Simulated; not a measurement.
Relaxing TiAs in the CsCl type

First guess:

```xyz
2
Lattice="2.9871 0.0000 0.0000 0.0000 2.9871 0.0000 0.0000 0.0000 2.9871" Properties=species:S:1:pos:R:3 pbc="T T T"
Ti    0.0000    0.0000    0.0000
As    1.4936    1.4936    1.4936
```

All numbers below come from an electronic-structure code, DFT, PBE, PAW with the program's default frozen-core files, scalar-relativistic.

Cell and atoms relax within the symmetry of the start on a 12×12×12 k mesh with 0.03 eV Fermi–Dirac smearing.

The start is built from a prototype, known or not as a phase of this compound; the cutoff is 420 eV.

Spin polarisation is left out, and whether a magnetic state lies lower isn't shown here.

Q: What is the pressure of the first guess?

A: 37.2 GPa.

Q: What does it relax to?

A: a = 3.195 Å, b = 3.195 Å, c = 3.195 Å, α = 90.00°, β = 90.00°, γ = 90.00° (conventional cell), 16.31 Å³ per atom:
```xyz
2
Lattice="3.1951 0.0000 0.0000 0.0000 3.1951 0.0000 0.0000 0.0000 3.1951" Properties=species:S:1:pos:R:3 pbc="T T T"
Ti    0.0000    0.0000    0.0000
As    1.5976    1.5976    1.5976
```

Q: How much energy does the relaxation release?

A: 291 meV/atom.

Cost: the run behind this (2 atoms in its input) took 33 s of wall time on one thread of Arm Neoverse N1. Command: `dft run input.yaml --threads 1 --pin off --max-ram 2048MiB --backend cpu --events-out ev --progress --plain --runs-dir out`. The host was shared with other jobs. The program was a development build.
